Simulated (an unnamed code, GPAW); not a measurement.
**hexatriene-1,6-dithiol between two Ir chains: relaxation, then transmission at several levels**

How well does hexatriene-1,6-dithiol between two Ir chains conduct once its atoms have relaxed, and how much do cheaper levels lose?

Program: GPAW 26.7.0 and the unnamed code. Level of theory: unnamed-code plane waves; relaxation of the junction with the lead ends held; PAW set soft_1, in the first sound run; inputs show where later runs differ. Results are calculated unless marked as measured.

## Step 1: The starting structure

The cell holds 30 atoms: 16 Ir, 2 S, 6 C and 6 H. Cell: a = 12.191 Å, b = 9.000 Å, c = 45.045 Å, α = 90.0°, β = 90.0°, γ = 90.0°. Regions: left lead, 8 atoms (8 Ir); channel, 14 atoms (2 S, 6 C and 6 H); right lead, 8 atoms (8 Ir). Vacuum lies along a and b. The structure is stacked along c, and the current runs across the ab planes.

## Step 2: Relaxing the atoms

Transmission follows bond lengths closely, so the atoms between the held lead ends are relaxed first, from a slightly shaken start that lets symmetry break.

input.yaml

```yaml
crystal:
  lattice:
    - [12.1905066809, 0.0, 0.0]
    - [0.0, 9.0, 0.0]
    - [0.0, 0.0, 45.0449707443]
  atoms:
    - { symbol: Ir, position: [0.5, 0.5, 0.0255300421] }
    - { symbol: Ir, position: [0.5, 0.5, 0.0765901263] }
    - { symbol: Ir, position: [0.5, 0.5, 0.1276502106] }
    - { symbol: Ir, position: [0.5, 0.5, 0.1787102948] }
    - { symbol: Ir, position: [0.5, 0.5, 0.229770379] }
    - { symbol: Ir, position: [0.5, 0.5, 0.2808304632] }
    - { symbol: Ir, position: [0.5038750837, 0.5024776113, 0.3312446004] }
    - { symbol: Ir, position: [0.4994782716, 0.4990442336, 0.3845240053] }
    - { symbol: S, position: [0.3264573298, 0.5045833669, 0.409330837] }
    - { symbol: C, position: [0.3448296481, 0.4999876846, 0.4477336716] }
    - { symbol: H, position: [0.5166808854, 0.500363521, 0.4486851003] }
    - { symbol: H, position: [0.2674619673, 0.5041054708, 0.4613954108] }
    - { symbol: C, position: [0.4397753923, 0.4993735271, 0.4614081482] }
    - { symbol: C, position: [0.447089669, 0.5010244832, 0.4927813111] }
    - { symbol: H, position: [0.6221130566, 0.4947358485, 0.4937304748] }
    - { symbol: H, position: [0.3771173702, 0.4982353869, 0.5055139935] }
    - { symbol: C, position: [0.547447778, 0.4994929311, 0.5060977481] }
    - { symbol: C, position: [0.558693475, 0.4964120135, 0.5387813869] }
    - { symbol: H, position: [0.7376924369, 0.5005483168, 0.5411350137] }
    - { symbol: H, position: [0.4828226562, 0.4962092381, 0.5515594965] }
    - { symbol: C, position: [0.6578952195, 0.5012435867, 0.552785433] }
    - { symbol: S, position: [0.6704439491, 0.5029480118, 0.5906918433] }
    - { symbol: Ir, position: [0.5017228794, 0.5014954649, 0.6172170101] }
    - { symbol: Ir, position: [0.5005441168, 0.4975907904, 0.6684697773] }
    - { symbol: Ir, position: [0.5, 0.5, 0.7191695368] }
    - { symbol: Ir, position: [0.5, 0.5, 0.770229621] }
    - { symbol: Ir, position: [0.5, 0.5, 0.8212897052] }
    - { symbol: Ir, position: [0.5, 0.5, 0.8723497894] }
    - { symbol: Ir, position: [0.5, 0.5, 0.9234098737] }
    - { symbol: Ir, position: [0.5, 0.5, 0.9744699579] }
kpoints:
  mp_grid: { grid: [1, 1, 2] }
hamiltonian:
  xc: pbe
  pseudopotentials: { kind: paw, paw: { folder: soft_1 } }
scf:
  occupations: { method: fermi_dirac, width: 0.1 }
relax:
  f_tol: 0.03
  max_steps: 80
  constraints: [{ sites: [0, 1, 2, 3, 4, 5, 24, 25, 26, 27, 28, 29] }]
```

Run with:

```bash
dft run input.yaml --threads 4 --pin off --max-ram 8192MiB --backend cpu --events-out ev --progress --plain --runs-dir out
```

Numbers of over 12 decimals in the logs are rounded to 6 here.

Output:

```text
Engine: dft, x86_64-unknown-linux-gnu
Pseudopotentials: kind: paw
Pseudopotential: Ir, paw, valence charge 17, recommended cutoff 420 eV (normal), soft_1/Ir.paw
Pseudopotential: S, paw, valence charge 6, recommended cutoff 420 eV (normal), soft_1/S.paw
Pseudopotential: C, paw, valence charge 4, recommended cutoff 420 eV (normal), soft_1/C.paw
Pseudopotential: H, paw, valence charge 1, recommended cutoff 420 eV (normal), soft_1/H.paw
Functional definition: PBE
  parameter kappa = 0.804
  parameter beta = 0.066725
  exchange = pbe_x(kappa = kappa, mu = beta*pi^2/3)
  correlation = pbe_c(beta = beta)
Crystal: 30 atoms, lattice volume = 4942.089 Å³
Basis set: ecut = 420 eV, 96589 PW (Γ), exchange–correlation on 180×128×640 points (8 copies of the dense FFT grid, shifted against one another)
Bands: 189, of which v1, the nominal top of the filled ones, is band 157 counted from 1 (156 counted from 0)
Symmetry: 1 space group operations
Space group: P1 (ITA 1), of the structure as read, at distance tolerance 1.7e-4 Å
k-points: 2
Non-local potential: Ir, projectors of the file, l = 0: 3, l = 1: 2, l = 2: 2, l = 3: 1
Non-local potential: S, projectors of the file, l = 0: 2, l = 1: 2, l = 2: 1
Non-local potential: C, projectors of the file, l = 0: 2, l = 1: 2, l = 2: 1
Non-local potential: H, projectors of the file, l = 0: 2, l = 1: 1
PAW form: soft (Blöchl's): semilocal exchange-correlation on the pseudo side does not see the compensation charge
PAW one-centre angular grid: Ir, 590 points (default); XC on 64 Gauss nodes
PAW one-centre angular grid: S, 110 points (default); XC on 64 Gauss nodes
PAW one-centre angular grid: C, 110 points (default); XC on 64 Gauss nodes
PAW one-centre angular grid: H, 110 points (default); XC on 64 Gauss nodes
Initial density: superposition of atomic densities (neutral atoms: chi_scale 0, normalization atom)
Initial wavefunctions: pseudopotential atomic-orbital guess
Functional: x = pbe(κ = 0.804, μ = 0.219515), c = pbe(β = 0.066725)
SCF iter   1: F=—  HF=-194344.437599 eV  |F-HF|=—  |Δ(HF+E_count)|=         —  Δρ=2.64e-2  dr2=4.69e1  ethr=3.10e-3  ⟨swp⟩=7.5  Hψ=1681  notcnv=0  defer=2
preconditioner: auto → LDOS  [metal: Δε(μ)=0.016 eV  Ē_g=4.942 eV  σ=0.100 eV  W_gap=0.04  n_scr=430 (ndim 8)  ℏωp=7.1 eV  f_vac=0.785  D(μ)=46.84/eV (n_scr^D=184)  β→1.0]
SCF iter   2: F=—  HF=-194335.174390 eV  |F-HF|=—  |Δ(HF+E_count)|=    9.26e0  Δρ=1.42e-2  dr2=1.22e1  ethr=3.10e-3  ⟨swp⟩=5.0  Hψ=952  notcnv=0  defer=6
SCF iter   3: F=—  HF=-194333.021907 eV  |F-HF|=—  |Δ(HF+E_count)|=    2.15e0  Δρ=3.91e-3  dr2=1.17e0  ethr=3.10e-3  ⟨swp⟩=3.5  Hψ=887  notcnv=0  defer=7
SCF iter   4: F=—  HF=-194332.832782 eV  |F-HF|=—  |Δ(HF+E_count)|=   1.89e-1  Δρ=1.08e-3  dr2=1.17e-1  ethr=3.72e-4  ⟨swp⟩=2.0  Hψ=679  notcnv=0  defer=7
SCF iter   5: F=—  HF=-194332.824947 eV  |F-HF|=—  |Δ(HF+E_count)|=   7.83e-3  Δρ=4.49e-4  dr2=1.81e-2  ethr=3.72e-5  ⟨swp⟩=2.0  Hψ=551  notcnv=0  defer=7
SCF iter   6: F=—  HF=-194332.827500 eV  |F-HF|=—  |Δ(HF+E_count)|=   2.55e-3  Δρ=2.19e-4  dr2=3.92e-3  ethr=5.76e-6  ⟨swp⟩=2.0  Hψ=647  notcnv=0  defer=7
SCF iter   7: F=—  HF=-194332.827053 eV  |F-HF|=—  |Δ(HF+E_count)|=   4.46e-4  Δρ=5.92e-5  dr2=2.90e-4  ethr=1.25e-6  ⟨swp⟩=2.0  Hψ=544  notcnv=0  defer=7
SCF iter   8: F=—  HF=-194332.827128 eV  |F-HF|=—  |Δ(HF+E_count)|=   7.46e-5  Δρ=2.86e-5  dr2=8.36e-5  ethr=9.23e-8  ⟨swp⟩=2.0  Hψ=560  notcnv=0  defer=7
SCF iter   9: F=-194332.827159 eV  HF=-194332.827162 eV  |F-HF|=2.89e-6  |Δ(HF+E_count)|=   3.44e-5  Δρ=1.16e-5  dr2=1.40e-5  ethr=7.17e-9  ⟨swp⟩=3.0  Hψ=1339  notcnv=0
SCF 1 converged in 9 iterations: F = -194332.827159 eV  dr2 = 1.40e-5
  greatest PAW one-centre occupation: 1.000 electrons in one spin orbital (limit 2), on the Ir atom at site 5 (counted from 0), in its partial waves of l = 0
relax step   1: F+E_penalty+E_count = -194332.82715945 eV  Δ(F+E_penalty+E_count) = +0.000e0 eV  max|allowed force component| = 3.505e0 eV/Å  Δτ_max = 0.0000 Å  (9 SCF iters, dr2 threshold 2.25e-5 eV, accepted)
Initial density: handed on by an earlier stage of this run
Initial wavefunctions: those handed on with the density
iter 1 solved again at ethr=1.41e-3 eV; its pass at ethr=3.10e-3 eV (dr2=4.44e0 eV) is discarded
SCF iter   1: F=—  HF=-194334.059146 eV  |F-HF|=—  |Δ(HF+E_count)|=         —  Δρ=6.60e-3  dr2=4.36e0  ethr=1.41e-3  ⟨swp⟩=1.0  Hψ=1629  notcnv=0  defer=8
preconditioner: auto → LDOS  [metal: Δε(μ)=0.036 eV  Ē_g=4.924 eV  σ=0.100 eV  W_gap=0.09  n_scr=430 (ndim 8)  ℏωp=7.2 eV  f_vac=0.803  D(μ)=50.85/eV (n_scr^D=212)  β→1.0]
SCF iter   2: F=—  HF=-194333.923071 eV  |F-HF|=—  |Δ(HF+E_count)|=   1.36e-1  Δρ=2.73e-3  dr2=5.07e-1  ethr=1.39e-3  ⟨swp⟩=3.0  Hψ=608  notcnv=0  defer=8
SCF iter   3: F=—  HF=-194333.849695 eV  |F-HF|=—  |Δ(HF+E_count)|=   7.34e-2  Δρ=1.45e-3  dr2=1.90e-1  ethr=1.61e-4  ⟨swp⟩=2.0  Hψ=780  notcnv=0  defer=8
SCF iter   4: F=—  HF=-194333.823832 eV  |F-HF|=—  |Δ(HF+E_count)|=   2.59e-2  Δρ=4.72e-4  dr2=2.17e-2  ethr=6.06e-5  ⟨swp⟩=2.0  Hψ=455  notcnv=0  defer=8
SCF iter   5: F=—  HF=-194333.823545 eV  |F-HF|=—  |Δ(HF+E_count)|=   2.87e-4  Δρ=1.78e-4  dr2=3.83e-3  ethr=6.91e-6  ⟨swp⟩=2.0  Hψ=440  notcnv=0  defer=8
SCF iter   6: F=—  HF=-194333.823594 eV  |F-HF|=—  |Δ(HF+E_count)|=   4.95e-5  Δρ=8.49e-5  dr2=8.91e-4  ethr=1.22e-6  ⟨swp⟩=2.0  Hψ=454  notcnv=0  defer=8
SCF iter   7: F=—  HF=-194333.823641 eV  |F-HF|=—  |Δ(HF+E_count)|=   4.64e-5  Δρ=3.51e-5  dr2=1.23e-4  ethr=2.84e-7  ⟨swp⟩=2.0  Hψ=506  notcnv=0  defer=8
SCF iter   8: F=-194333.823630 eV  HF=-194333.823650 eV  |F-HF|=2.02e-5  |Δ(HF+E_count)|=   9.50e-6  Δρ=1.75e-5  dr2=3.69e-5  ethr=3.18e-8  ⟨swp⟩=3.0  Hψ=1352  notcnv=0
SCF 2 converged in 8 iterations: F = -194333.823630 eV  dr2 = 3.69e-5
  greatest PAW one-centre occupation: 1.000 electrons in one spin orbital (limit 2), on the Ir atom at site 24 (counted from 0), in its partial waves of l = 0
relax step   2: F+E_penalty+E_count = -194333.82362989 eV  Δ(F+E_penalty+E_count) = -9.965e-1 eV  max|allowed force component| = 1.922e0 eV/Å  Δτ_max = 0.1984 Å  (8 SCF iters, dr2 threshold 1.00e-4 eV, accepted)
iter 1 solved again at ethr=1.92e-4 eV; its pass at ethr=3.10e-3 eV (dr2=6.04e-1 eV) is discarded
SCF iter   1: F=—  HF=-194334.324425 eV  |F-HF|=—  |Δ(HF+E_count)|=         —  Δρ=4.28e-3  dr2=5.96e-1  ethr=1.92e-4  ⟨swp⟩=2.0  Hψ=1276  notcnv=0  defer=8
preconditioner: auto → LDOS  [metal: Δε(μ)=0.041 eV  Ē_g=4.937 eV  σ=0.100 eV  W_gap=0.10  n_scr=430 (ndim 8)  ℏωp=7.2 eV  f_vac=0.803  D(μ)=51.28/eV (n_scr^D=212)  β→1.0]
[...]
[... from here on, the SCF cycles and remarks between the steps are left out ...]
relax step   4: F+E_penalty+E_count = -194334.51270280 eV  Δ(F+E_penalty+E_count) = -3.045e-1 eV  max|allowed force component| = 5.879e-1 eV/Å  Δτ_max = 0.1960 Å  (7 SCF iters, dr2 threshold 4.97e-5 eV, accepted)
relax step   5: F+E_penalty+E_count = -194334.79732062 eV  Δ(F+E_penalty+E_count) = -2.846e-1 eV  max|allowed force component| = 6.678e-1 eV/Å  Δτ_max = 0.1966 Å  (8 SCF iters, dr2 threshold 4.01e-5 eV, accepted)
relax step   6: F+E_penalty+E_count = -194335.07490689 eV  Δ(F+E_penalty+E_count) = -2.776e-1 eV  max|allowed force component| = 5.420e-1 eV/Å  Δτ_max = 0.1953 Å  (8 SCF iters, dr2 threshold 1.00e-4 eV, accepted)
relax step   7: F+E_penalty+E_count = -194335.31525205 eV  Δ(F+E_penalty+E_count) = -2.403e-1 eV  max|allowed force component| = 3.035e-1 eV/Å  Δτ_max = 0.1975 Å  (8 SCF iters, dr2 threshold 1.00e-4 eV, accepted)
relax step   8: F+E_penalty+E_count = -194335.49423260 eV  Δ(F+E_penalty+E_count) = -1.790e-1 eV  max|allowed force component| = 3.091e-1 eV/Å  Δτ_max = 0.1971 Å  (9 SCF iters, dr2 threshold 2.89e-5 eV, accepted)
relax step   9: F+E_penalty+E_count = -194335.59448844 eV  Δ(F+E_penalty+E_count) = -1.003e-1 eV  max|allowed force component| = 1.831e-1 eV/Å  Δτ_max = 0.2000 Å  (9 SCF iters, dr2 threshold 3.00e-5 eV, accepted)
relax step  10: F+E_penalty+E_count = -194335.62644775 eV  Δ(F+E_penalty+E_count) = -3.196e-2 eV  max|allowed force component| = 6.266e-2 eV/Å  Δτ_max = 0.1567 Å  (9 SCF iters, dr2 threshold 1.18e-5 eV, accepted)
relax step  11: F+E_penalty+E_count = -194335.62677230 eV  Δ(F+E_penalty+E_count) = -3.245e-4 eV  max|allowed force component| = 1.072e-1 eV/Å  Δτ_max = 0.0230 Å  (9 SCF iters, accepted)
relax step  12: F+E_penalty+E_count = -194335.62994354 eV  Δ(F+E_penalty+E_count) = -3.171e-3 eV  max|allowed force component| = 2.555e-2 eV/Å  Δτ_max = 0.0508 Å  (8 SCF iters, dr2 threshold 1.35e-6 eV, accepted)
iter 1 solved again at ethr=2.68e-10 eV; its pass at ethr=3.10e-3 eV (dr2=8.42e-7 eV) is discarded
SCF iter   1: F=—  HF=-194335.629903 eV  |F-HF|=—  |Δ(HF+E_count)|=         —  Δρ=2.87e-6  dr2=8.44e-7  ethr=2.68e-10  ⟨swp⟩=1.5  Hψ=890  notcnv=0  defer=4
preconditioner: auto → LDOS  [metal: Δε(μ)=0.014 eV  Ē_g=4.918 eV  σ=0.100 eV  W_gap=0.04  n_scr=430 (ndim 8)  ℏωp=7.2 eV  f_vac=0.802  D(μ)=50.00/eV (n_scr^D=200)  β→1.0]
SCF iter   2: F=—  HF=-194335.629944 eV  |F-HF|=—  |Δ(HF+E_count)|=   4.12e-5  Δρ=1.46e-6  dr2=1.69e-7  ethr=2.68e-10  ⟨swp⟩=2.0  Hψ=566  notcnv=0  defer=4
SCF iter   3: F=—  HF=-194335.629944 eV  |F-HF|=—  |Δ(HF+E_count)|=   1.25e-7  Δρ=1.26e-6  dr2=1.50e-7  ethr=3.18e-11  ⟨swp⟩=5.0  Hψ=1255  notcnv=0
SCF iter   4: F=-194335.629944 eV  HF=-194335.629944 eV  |F-HF|=2.01e-9  |Δ(HF+E_count)|=   3.67e-9  Δρ=2.94e-7  dr2=8.50e-9  ethr=3.18e-11  ⟨swp⟩=3.0  Hψ=1300  notcnv=0
SCF 13 converged in 4 iterations: F = -194335.629944 eV  dr2 = 8.50e-9
relax step  13: F+E_penalty+E_count = -194335.62994419 eV  Δ(F+E_penalty+E_count) = -6.506e-7 eV  max|allowed force component| = 2.558e-2 eV/Å  Δτ_max = 0.0000 Å  (4 SCF iters, accepted)
SCF converged after 4 iterations
Free energy (F): -194335.629944 eV
Harris-Foulkes:  -194335.629944 eV  (|F-HF|=2.01e-9)
Internal energy: -194334.075089 eV  (E = F + TS)
E sigma→0 (E₀):  -194334.852517 eV
Entropy (-TS):   -1.554855 eV (-51.829 meV/atom)
Fermi energy:    -3.698677 eV
--- Per-component energies (eV) ---
  E_band       = -9366.221800
  E_kinetic    = 9420.407362
  E_local      = -104622.493488  (includes V_loc(G=0)·N_el)
  E_nonlocal   = 3298.074288
  E_hartree    = 45857.240146
  E_xc         = -4127.016127
  E_vxc        = -4588.817099  (∫ρ·V_xc dr)
  E_paw        = -150080.061740  (= ΣΔE_a)
  E_vpaw       = -4587.872733  (= ΣTr[D̂ρ^β])
  E_aug_tail   = -0.000491  (compensation charges beyond the density's cutoff)
  E_ewald      = 5919.774962
  E_smearing   = -1.554855  (= −TS)
  E_closure    = 0.000000  (closes the sum)
  Σ components = -194335.629944   (vs F -194335.629944, Δ=0.00e0)
--- Forces (eV/Å), atoms counted from 1 ---
  atom   1  Ir     0.07856015    -0.00355917     0.00547054
  atom   2  Ir    -0.07993338     0.00242406    -0.07730578
  atom   3  Ir     0.09236511    -0.00210997    -0.04786251
  atom   4  Ir    -0.08145842     0.00320039     0.23615741
  atom   5  Ir    -0.36037370     0.02022000    -0.12251250
  atom   6  Ir     0.44355697    -0.02228036     0.01016791
  atom   7  Ir     0.00659719    -0.00527582    -0.01089085
  atom   8  Ir    -0.00678116     0.00118723     0.00896265
  atom   9  S      0.00442435     0.00128439    -0.00050813
  atom  10  C      0.00836368    -0.00066685    -0.01045151
  atom  11  H     -0.00191515    -0.00034033    -0.00178924
  atom  12  H     -0.00487381     0.00073134     0.00711814
  atom  13  C     -0.00836453     0.00224283    -0.02557979
  atom  14  C      0.01486030     0.00085215     0.02162368
  atom  15  H      0.00229969    -0.00019674    -0.00144354
  atom  16  H     -0.00229136     0.00067734     0.00216519
  atom  17  C     -0.01426983    -0.00043282    -0.02109853
  atom  18  C      0.00733588    -0.00118175     0.02460883
  atom  19  H      0.00525821    -0.00071055    -0.00745607
  atom  20  H      0.00162491     0.00067557     0.00205520
  atom  21  C     -0.00816952     0.00060700     0.01070156
  atom  22  S     -0.00420046    -0.00109878     0.00071045
  atom  23  Ir     0.00553439    -0.00085675    -0.00943729
  atom  24  Ir    -0.00506393     0.00310938     0.00905985
  atom  25  Ir    -0.44414260     0.01139103    -0.00944868
  atom  26  Ir     0.36068103    -0.00958032     0.12420493
  atom  27  Ir     0.08137935    -0.00358127    -0.23694250
  atom  28  Ir    -0.09222672     0.00408181     0.04758527
  atom  29  Ir     0.07986004    -0.00327091     0.07775744
  atom  30  Ir    -0.07864112     0.00245236    -0.00562444
  max |Σ_I F_I| component: 5.52e-6 eV/Å
--- Relaxed structure (13 steps of the walk, 13 accepted, 0 SCFs on fresh bases) ---
  F+E_penalty+E_count = -194335.62994419 eV   max|allowed force component| = 2.558e-2 eV/Å
  atoms:
    - { symbol: Ir, position: [0.5, 0.5, 0.0255300421] }
    - { symbol: Ir, position: [0.5, 0.5, 0.0765901263] }
    - { symbol: Ir, position: [0.5, 0.5, 0.1276502106] }
    - { symbol: Ir, position: [0.5, 0.5, 0.1787102948] }
    - { symbol: Ir, position: [0.5, 0.5, 0.229770] }
    - { symbol: Ir, position: [0.5, 0.5, 0.2808304632] }
    - { symbol: Ir, position: [0.384543, 0.508903, 0.320688] }
    - { symbol: Ir, position: [0.442513, 0.503406, 0.368900] }
    - { symbol: S, position: [0.327988, 0.505736, 0.405814] }
    - { symbol: C, position: [0.359973, 0.504260, 0.442825] }
    - { symbol: H, position: [0.535737, 0.500479, 0.448100] }
    - { symbol: H, position: [0.282983, 0.505713, 0.455423] }
    - { symbol: C, position: [0.456512, 0.501831, 0.459491] }
    - { symbol: C, position: [0.454320, 0.501338, 0.490697] }
    - { symbol: H, position: [0.627183, 0.498144, 0.498716] }
    - { symbol: H, position: [0.373463, 0.502661, 0.501299] }
    - { symbol: C, position: [0.546328, 0.499442, 0.509319] }
    - { symbol: C, position: [0.544129, 0.499130, 0.540526] }
    - { symbol: H, position: [0.717661, 0.495950, 0.544611] }
    - { symbol: H, position: [0.464893, 0.500383, 0.551912] }
    - { symbol: C, position: [0.640652, 0.497218, 0.557201] }
    - { symbol: S, position: [0.672582, 0.496355, 0.594216] }
    - { symbol: Ir, position: [0.557983, 0.498271, 0.631116] }
    - { symbol: Ir, position: [0.615762, 0.495089, 0.679352] }
    - { symbol: Ir, position: [0.5, 0.5, 0.7191695368] }
    - { symbol: Ir, position: [0.5, 0.5, 0.770230] }
    - { symbol: Ir, position: [0.5, 0.5, 0.821290] }
    - { symbol: Ir, position: [0.5, 0.5, 0.872350] }
    - { symbol: Ir, position: [0.5, 0.5, 0.9234098737] }
    - { symbol: Ir, position: [0.5, 0.5, 0.9744699579] }
```

The job ended after 6.7 min (4 threads of Intel Xeon Platinum 8259CL at 2.50GHz (Skylake/Cascade Lake), shared host; peak memory 5.6 GiB; 25 min of CPU time).

Relaxation path:

| step | energy less that of the first step (eV) | largest force component (eV/Å) |
| --- | --- | --- |
| 1 | 0.0000 | 3.5055 |
| 2 | -0.9965 | 1.9222 |
| 3 | -1.3811 | 0.6545 |
| 4 | -1.6855 | 0.5879 |
| 5 | -1.9702 | 0.6678 |
| 6 | -2.2477 | 0.5420 |
| 7 | -2.4881 | 0.3035 |
| 8 | -2.6671 | 0.3091 |
| 9 | -2.7673 | 0.1831 |
| 10 | -2.7993 | 0.0627 |
| 11 | -2.7996 | 0.1072 |
| 12 | -2.8028 | 0.0255 |
| 13 | -2.8028 | 0.0256 |

The atoms that moved most (Å):

| atom | dx | dy | dz | length |
| --- | --- | --- | --- | --- |
| Ir7 | -1.455 | 0.058 | -0.476 | 1.532 |
| Ir24 | 1.405 | -0.023 | 0.490 | 1.488 |
| Ir8 | -0.694 | 0.039 | -0.704 | 0.989 |
| Ir23 | 0.686 | -0.029 | 0.626 | 0.929 |
| H12 | 0.189 | 0.014 | -0.269 | 0.329 |
| H19 | -0.244 | -0.041 | 0.157 | 0.293 |
| C21 | -0.210 | -0.036 | 0.199 | 0.292 |
| C10 | 0.185 | 0.038 | -0.221 | 0.291 |

Numbers from this step:

```yaml
free_energy: -194335.6299 eV
smearing_term_ts: 1.555 eV
symmetry_operations: 1
```

The relaxation lowered the energy of the cell by 2.80 eV.

[end of part 1 of 4]

[Logs are printed without paths, hosts, clocks, repeated set-up lines and the standing remarks that a program may print on its own settings, such as how far it seeks lower states.]

[Hosts, paths, dates, database ids (printed as entryN), source tags and the programs' standing remarks are cut or masked in the printed files.]
